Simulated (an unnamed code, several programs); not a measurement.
Ag₂HgSnSe₄ in the kesterite structure, relaxed with r2SCAN in the unnamed code (plane waves, PAW): it is tetragonal, I-4 (No. 82); a = 6.131 Å, c = 12.019 Å in the conventional setting, 28.24 Å³ an atom. Ag is surrounded by 4 Se at 2.66 Å; Ag is surrounded by 4 Se at 2.64 Å; Hg is surrounded by 4 Se at 2.68 Å; Sn is surrounded by 4 Se at 2.57 Å; Se is surrounded by 1 Sn at 2.57 Å and 2 Ag at 2.64–2.66 Å and 1 Hg at 2.68 Å. The cell was then scaled with its shape and fractional coordinates held, which makes it stiffer than a relaxed compression. The structure was generated, not taken from experiment, and needn't be the ground state; spin polarisation is off.

```tsv
V (Å³/atom)	E (meV/atom)
26.543	18.67
28.238	0.00
29.085	3.95
29.932	14.88
```

(1) Pass a cubic E = c₀ + c₁u + c₂u² + c₃u³, with u = V − 28.450 Å³, through these points.

(2) Where is the minimum, and what bulk modulus follows?

(3) Predict the energy and the pressure at the withheld volume, 27.391 Å³.

Answers

(1) c₀ = 0.26, c₁ = +2.416, c₂ = 5.597, c₃ = -0.3845 (meV and Å³).

(2) dE/du = 0 at u = -0.211, so V₀ = 28.24 Å³. B = V₀ d²E/dV² = 28.24 × (2c₂ + 6c₃u) = 28.24 × 11.682 = 330 meV/Å³, and 1 meV/Å³ is 0.16022 GPa: 53 GPa. A third-order Birch-Murnaghan fit to all five points gives 28.23 Å³ and 52 GPa.

(3) With u = -1.059: E ≈ 4.44 meV and P = −dE/dV ≈ +1.72 GPa. The run gives 4.36 meV and, from its stress, +1.71 GPa.

Timing: 5 of the runs behind this (r2SCAN single point; inputs of 8 atoms) needed 49 to 62 s of wall time each (median 54 s), on 2 threads of Arm Neoverse V2. Launch command: `dft run input.yaml --threads 2 --pin off --max-ram 3686MiB --backend cpu --events-out ev --progress --plain --runs-dir out`. The hosts were shared, and the unnamed code was a development build.
